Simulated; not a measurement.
Migration: H started in the widest void in zincblende AlAs, 65 atoms, charge −1

Computed with an electronic-structure code, DFT, PBEsol, PAW, plane waves.

Command:

```sh
dft run in.yaml --threads 8 --pin off --max-ram 118750MiB --runs-dir r --events-out ev --progress --plain --backend cuda --devices 0, --max-vram 170GiB
```

The input less its lattice and atoms:

```yaml
crystal:
  symmetry: { detect: false }
kpoints:
  mp_grid: { grid: [1, 1, 1], shift: [0.25, 0.25, 0.25] }
hamiltonian:
  xc: pbesol
total_charge: -1
scf:
  occupations: { method: fermi_dirac, width: 0.01 }
neb:
  images: 5
  f_tol: 0.06
  max_iterations: 90
  relax_end_points: true
```

First end, relaxed:

```xyz
65
Lattice="11.3482 0.0000 0.0000 0.0000 11.3482 0.0000 0.0000 0.0000 11.3482" Properties=species:S:1:pos:R:3 pbc="T T T"
Al   11.3460    0.0031    0.0054
Al   11.3422   11.3217    5.6848
Al   11.3429    5.6825   11.3241
Al    0.0102    5.6709    5.6731
Al    5.7157    0.0331    0.0350
Al    5.6909   11.3235    5.6861
Al    5.6911    5.6841   11.3254
Al    5.4489    5.3715    5.3729
Al    2.8508    2.8359   11.3431
Al    2.8539    2.8353    5.6835
Al    2.8326    8.5123    0.0059
Al    2.8455    8.5298    5.6810
Al    8.4667    2.8091    0.0509
Al    8.5923    2.8045    5.7031
Al    8.5146    8.5177   11.3333
Al    8.4467    8.4420    5.7054
Al    2.8509   11.3414    2.8383
Al    2.8318    0.0036    8.5145
Al    2.8556    5.6806    2.8387
Al    2.8458    5.6784    8.5316
Al    8.4666    0.0489    2.8108
Al    8.5143   11.3314    8.5199
Al    8.5924    5.7010    2.8064
Al    8.4465    5.7034    8.4438
Al    0.0124    2.8440    2.8463
Al   11.3435    2.8301    8.5374
Al   11.3439    8.5351    2.8323
Al   11.3381    8.5058    8.5082
Al    5.5138    3.0778    3.0793
Al    5.6870    2.8257    8.5403
Al    5.6873    8.5385    2.8274
Al    5.7100    8.4590    8.4609
As    1.4317    1.4214    1.4236
As    1.3972    1.4138    7.1025
As    1.3983    7.1000    1.4165
As    1.4325    7.0946    7.0971
As    6.9841    1.5249    1.5267
As    7.1078    1.4188    7.0982
As    7.1081    7.0962    1.4207
As    6.9396    6.9507    6.9526
As    4.2479    4.2969    1.3711
As    4.2339    4.2152    7.1613
As    4.2662    9.9405    1.4030
As    4.2667    9.9292    7.1156
As    9.9572    4.2460    1.3923
As    9.9528    4.2692    7.1219
As    9.9095    9.9519    1.4218
As    9.9012    9.8963    7.0832
As    4.2480    1.3698    4.2989
As    4.2662    1.4008    9.9420
As    4.2339    7.1604    4.2175
As    4.2668    7.1134    9.9309
As    9.9570    1.3901    4.2481
As    9.9094    1.4194    9.9544
As    9.9527    7.1199    4.2712
As    9.9014    7.0804    9.8987
As    1.4323    4.2601    4.2621
As    1.4242    4.2563    9.9358
As    1.4242    9.9341    4.2584
As    1.4119    9.9281    9.9307
As    7.3043    4.2453    4.2472
As    7.1192    4.2566    9.9316
As    7.1192    9.9296    4.2587
As    7.0774    9.9206    9.9229
H     4.4958    4.2630    4.2628
```

The last end differs by the jump below and was relaxed too.

Atom 65 (H) jumps. The converged band:

| image | path length (Å) | energy (eV) | x of the mover (Å) | y (Å) | z (Å) |
| --- | --- | --- | --- | --- | --- |
| 0 | 0.00 | 0.000 | 4.496 | 4.263 | 4.263 |
| 1 | 0.87 | 0.067 | 4.119 | 4.521 | 4.516 |
| 2 | 1.74 | 0.698 | 3.792 | 5.010 | 5.014 |
| 3 | 2.61 | 1.124 | 3.561 | 5.564 | 5.567 |
| 4 | 3.41 | 0.843 | 3.636 | 6.086 | 6.094 |
| 5 | 4.21 | 0.273 | 3.881 | 6.567 | 6.578 |
| 6 | 5.01 | 0.031 | 4.192 | 7.028 | 6.818 |

Highest image (3):

```xyz
65
Lattice="11.3482 0.0000 0.0000 0.0000 11.3482 0.0000 0.0000 0.0000 11.3482" Properties=species:S:1:pos:R:3 pbc="T T T"
Al    0.0195   11.3335   11.3358
Al   11.3168   11.3424    5.6706
Al   11.3166    5.6685   11.3437
Al    0.0203    5.6587    5.6605
Al    5.6885   11.3334   11.3354
Al    5.6807   11.3405    5.6672
Al    5.6807    5.6651   11.3423
Al    5.2554    5.6422    5.6425
Al    2.8323    2.8406    0.0101
Al    2.8840    2.8627    5.7449
Al    2.8364    8.4929   11.3261
Al    2.8830    8.4930    5.5822
Al    8.5480    2.8305    0.0266
Al    8.4431    2.8739    5.6688
Al    8.5488    8.4976   11.2962
Al    8.4471    8.4494    5.6699
Al    2.8331    0.0078    2.8425
Al    2.8359   11.3242    8.4942
Al    2.8828    5.7424    2.8626
Al    2.8842    5.5794    8.4939
Al    8.5476    0.0245    2.8321
Al    8.5496   11.2939    8.4994
Al    8.4441    5.6661    2.8753
Al    8.4466    5.6674    8.4505
Al    0.0256    2.8607    2.8639
Al   11.3405    2.8231    8.5011
Al   11.3404    8.4989    2.8256
Al    0.0478    8.4472    8.4503
Al    5.6764    2.8317    2.8340
Al    5.7564    2.6694    8.6675
Al    5.7567    8.6641    2.6728
Al    5.6811    8.4756    8.4779
As    1.4094    1.4221    1.4246
As    1.4101    1.3998    7.0855
As    1.4096    7.0839    1.4009
As    1.5122    7.0409    7.0433
As    7.1017    1.4113    1.4130
As    7.1319    1.3678    7.1064
As    7.1319    7.1037    1.3702
As    6.9544    6.9954    6.9968
As    4.2543    4.2652    1.4236
As    4.3681    4.0424    7.3019
As    4.2285    9.9844    1.3536
As    4.2564    9.9124    7.0704
As    9.9206    4.2681    1.4674
As    9.9221    4.2533    7.0771
As    9.9356    9.9261    1.4016
As    9.9309    9.8583    7.0651
As    4.2542    1.4218    4.2675
As    4.2272    1.3510    9.9870
As    4.3655    7.3001    4.0441
As    4.2563    7.0683    9.9145
As    9.9192    1.4652    4.2707
As    9.9357    1.3994    9.9284
As    9.9219    7.0752    4.2554
As    9.9295    7.0627    9.8605
As    1.4796    4.2627    4.2646
As    1.3960    4.2460    9.9368
As    1.3957    9.9354    4.2479
As    1.4128    9.8995    9.9015
As    6.9555    4.3090    4.3104
As    7.1361    4.2375    9.9632
As    7.1360    9.9611    4.2397
As    7.0945    9.9059    9.9076
H     3.5609    5.5637    5.5673
```

**Question.** What are the barriers forward and back?

**Answer.** 1.124 eV forward and 1.093 eV back, at the single k point (¼, ¼, ¼) without its symmetry partners and without charge corrections. The two differ because the ends are different sites or relaxed into different distortions; from the lower end the barrier is the larger one. The one k point singles out an axis, so the ends can be distorted along it and jumps that symmetry makes equal can differ. The highest image climbed; that it is a first-order saddle isn't proved.

Time: 37 s of wall time on one NVIDIA GB200 with 8 processor threads, on a host shared with other runs; peak host memory 2.9 GiB.
